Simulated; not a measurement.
Method: DFT PBE, scalar-relativistic, plane waves, PAW. Settings: cutoff 420 eV, Γ-centred meshes spaced at most about 0.3 Å⁻¹, and about 0.25 Å⁻¹ or finer for metals (2π included), Gaussian smearing. No spin polarisation.

Each guess is relaxed in cell and atoms at zero pressure, on a coarse mesh first where it starts far from rest and then on a converged one. The steps can't lower the symmetry of the start, but it can rise. Energies are static (0 K, no zero-point motion).

Two unrelaxed guesses for Mg₃BeS:

A.

Space group P-31m (No. 162). a = 5.838 Å, b = 5.838 Å, c = 6.285 Å, α = 90.00°, β = 90.00°, γ = 120.00°
```tsv
atom	site	symmetry	x	y	z
Mg	6k	..m	0.0000	0.6464	0.7388
Be	2e	3.m	0.0000	0.0000	0.3462
S	2d	3.2	0.6667	0.3333	0.5000
```

B.

Space group R3:H (No. 146). a = 5.895 Å, b = 5.895 Å, c = 7.220 Å, α = 90.00°, β = 90.00°, γ = 120.00°
```csv
atom,site,symmetry,x,y,z
Mg,9b,1,0.0510,0.4615,0.4790
Be,3a,3.,0.0000,0.0000,0.5000
S,3a,3.,0.0000,0.0000,0.0319
```

Question: Which guess leads to the lower structure, and by how much?

Answer: A ends lower, by 146 meV/atom. A: P-31m at 18.6 Å³/atom → P-31m at 19.4 Å³/atom; B: R3 at 14.5 Å³/atom → R3 at 22.0 Å³/atom. Counting Be or Mg atoms around S (for each partner element, those within 1.25 times its shortest distance or 1.15 times the sum of covalent radii, where it is the nearest in units of that sum or under 1.3; a plus sign parts groups by distance over the sum of covalent radii), the end of A has S 6 and the end of B has S 3+3. End of A. Conventional cell: a = 7.310 Å, c = 4.190 Å. Mg is surrounded by 1 Be at 2.45 Å and 2 S at 2.65 Å; around Be lie 2 Be at 2.05–2.14 Å and 3 Mg at 2.45 Å; S is surrounded by 6 Mg at 2.65 Å. End of B. Conventional cell: a = 6.266 Å, c = 9.719 Å. Mg is surrounded by 1 S at 2.53 Å, 2 Be at 2.55–2.59 Å and 1 S at 2.89 Å; Be has 6 Mg at 2.55–2.59 Å; S has 3 Mg at 2.53 Å and 3 Mg at 2.89 Å.

Ends held by symmetry can be saddle points.
